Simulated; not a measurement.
CdBr2 in the fluorite structure, relaxed with r2SCAN, was run under altered settings. All numbers are computed, without spin polarisation but where a row says otherwise.

```
Cd Br
1.0
     0.00000    3.47043    3.47043
     3.47043    0.00000    3.47043
     3.47043    3.47043    0.00000
Cd Br
1 2
Direct
  0.00000 0.00000 0.00000
  0.25000 0.25000 0.25000
  0.75000 0.75000 0.75000
```

The base run's other keys:
```yaml
kpoints:
  mp_grid: { grid: [4, 4, 4] }
hamiltonian:
  xc: hse06
scf:
  occupations: { method: fixed }
  n_extra_bands: 4
```

It takes 13 iterations with 1639 plane waves at 420 eV and 8 k points, and leaves a mean stress of +0.06 GPa. The gap over this mesh is 1.408 eV.

Outcomes, with energy and stress as changes against the base:
```csv
setting,outcome,ΔF (meV/atom),Δ mean stress (GPa),gap on the mesh (eV),iterations
"PBE hybrid, exx coeff 0.1, omega 0.3 1/Å",converged,–,+0.7,0.653,11
"scf.exx.q_mesh: [3, 3, 3]",refused,–,–,–,–
"PBE hybrid, exx coeff 0.15, omega 0.5 1/Å",converged,–,+0.7,0.664,11
"PBE hybrid, exx coeff 0.4, omega 0.2078 1/Å",converged,–,-0.6,2.150,18
accuracy: low,converged,0.0,0.0,1.408,13
```
A dash marks a value that wasn't obtained or can't be compared. Stress is positive in compression.

- PBE hybrid, exx coeff 0.1, omega 0.3 1/Å. That is 10 % exact exchange, screened with ω = 0.3 1/Å, against HSE06's 25 % screened at 0.208 1/Å. The mean stress moves by +0.7 GPa and the gap on the mesh by -0.755 eV (to 0.653). Totals of different functionals aren't comparable.
- scf.exx.q_mesh: [3, 3, 3]. The program doesn't start. Error: invalid value for `scf.exx.q_mesh`: must divide elementwise kpoints.mp_grid.grid
- PBE hybrid, exx coeff 0.15, omega 0.5 1/Å. That is 15 % exact exchange, screened with ω = 0.5 1/Å, against HSE06's 25 % screened at 0.208 1/Å. The mean stress moves by +0.7 GPa and the gap on the mesh by -0.744 eV (to 0.664). Totals of different functionals aren't comparable.
- PBE hybrid, exx coeff 0.4, omega 0.2078 1/Å. That is 40 % exact exchange, screened with ω = 0.2078 1/Å, against HSE06's 25 % screened at 0.208 1/Å. The mean stress moves by -0.6 GPa and the gap on the mesh by +0.743 eV (to 2.150). Totals of different functionals aren't comparable.

Within 1 meV an atom, 0.1 GPa and 0.005 eV of the base stay: accuracy: low.

Spin-orbit coupling is left out.

The program warns that its thresholds are loose for a hybrid's stress.

The meshes of the hybrids are coarse, so their gaps aren't converged to the digits shown.

Cost: 5 of the runs behind this (inputs of 3 atoms) took 22 to 70 s of wall time each (median 36 s), on 4 threads (processor not recorded). For example: HSE06 single point, 70 s. Launch command: `dft run input.yaml --threads 4 --pin off --max-ram 3686MiB --backend cpu --events-out ev --progress --plain --runs-dir out`. The program was a development build.
